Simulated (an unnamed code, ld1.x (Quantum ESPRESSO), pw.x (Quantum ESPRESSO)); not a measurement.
# Zr (Z = 40): does the PAW potential hold in the solid?

- Element: Zr (Z = 40)
- Generator: ld1.x (Quantum ESPRESSO) 7.5
- Type: PAW
- Functional: LDA (PW92)
- Relativity: scalar-relativistic
- Frozen core: [Ar] 3d10
- Valence charge: 12
- Reference configuration: 4s2 4p6 4d2 5s2 5p0
- Partial waves: 4s (bound): rcut 1.60, rcutus 1.75 bohr; 5s (bound): rcut 1.60, rcutus 1.75 bohr; 4p (bound): rcut 2.00, rcutus 2.60 bohr; 5p (bound, empty): rcut 2.00, rcutus 2.60 bohr; 4d (bound): rcut 2.15, rcutus 2.95 bohr; 4d channel at 0.2 Ry: rcut 2.15, rcutus 2.95 bohr
- Local potential: all-electron potential smoothed inside 1.55 bohr (lloc = -1)
- Core correction: Bessel-smoothed model core, default radius (core density twice the valence density)
- Augmentation charge: BESSEL, radius 1.25 bohr

Atomic tests: ghost test: ghost state, extra bound levels that the all-electron valence spectrum of the same l lacks: d at -12.2 eV (p not tested); a true bound ghost makes a file unfit for plane-wave use (spherical-Bessel basis up to 400 Ry, 20 bohr box); configuration tests: test run stopped at test 4 of 9 (negative rho), 1 before it not solved; lowest eigenvalue of the overlap operator: -0.59 (p channel); it is negative, so in a basis up to 400 Ry S is not positive definite.

Crystal test: diamond Zr in pw.x 7.5, no spin, 8³ k-points, Fermi–Dirac smearing 0.01 Ry, cutoffs 40/320 Ry. The lattice is a test structure that the element need not adopt, and mesh and smearing are coarse.

pw.x input:

```
&control
  calculation='scf', prefix='x', pseudo_dir='./', outdir='./tmp', tstress=.true., disk_io='low'
/
&system
  ibrav=0, nat=2, ntyp=1, ecutwfc=40, ecutrho=320, nbnd=21,
  occupations='smearing', smearing='fd', degauss=0.01
/
&electrons
  conv_thr=1e-09, mixing_beta=0.4, electron_maxstep=70
/
ATOMIC_SPECIES
Zr 1.0 Zr.UPF
CELL_PARAMETERS angstrom
  0.00000000 3.03148326 3.03148326
  3.03148326 0.00000000 3.03148326
  3.03148326 3.03148326 0.00000000
ATOMIC_POSITIONS crystal
Zr 0.0000 0.0000 0.0000
Zr 0.2500 0.2500 0.2500
K_POINTS automatic
8 8 8 0 0 0
```

```bash
pw.x < Zr.scf.in > Zr.scf.out
```

Problem. How does the run end?

Solution. Failed (cdiaghg: S matrix not positive definite). The atomic test gives a lowest overlap eigenvalue of -0.59 in the p channel. The largest radius (2.95 bohr) exceeds half the bond length (2.48 bohr), so the spheres overlap, which is one possible source of error among others. Note: ghost state, extra bound levels that the all-electron valence spectrum of the same l lacks: d at -12.2 eV (p not tested). A true bound ghost makes a file unfit for plane-wave use. Its overlap operator is not positive definite. Atomic configuration tests: test run stopped at test 4 of 9 (negative rho), 1 before it not solved. The log shows:

```
Message from routine setup:
     using ibrav=0 with symmetry is DISCOURAGED, use correct ibrav instead
     lattice parameter (alat)  =       8.1016  a.u.
     unit-cell volume          =     376.0037 (a.u.)^3
     number of electrons       =        24.00
     number of Kohn-Sham states=           21
     kinetic-energy cutoff     =      40.0000  Ry
     charge density cutoff     =     320.0000  Ry
     scf convergence threshold =      1.0E-09
     Exchange-correlation= SLA  PW   NOGX NOGC
     number of k points=    29  Fermi-Dirac smearing, width (Ry)=  0.0100
     iteration #  1     ecut=    40.00 Ry     beta= 0.40
     Error in routine cdiaghg (84):
     S matrix not positive definite
```
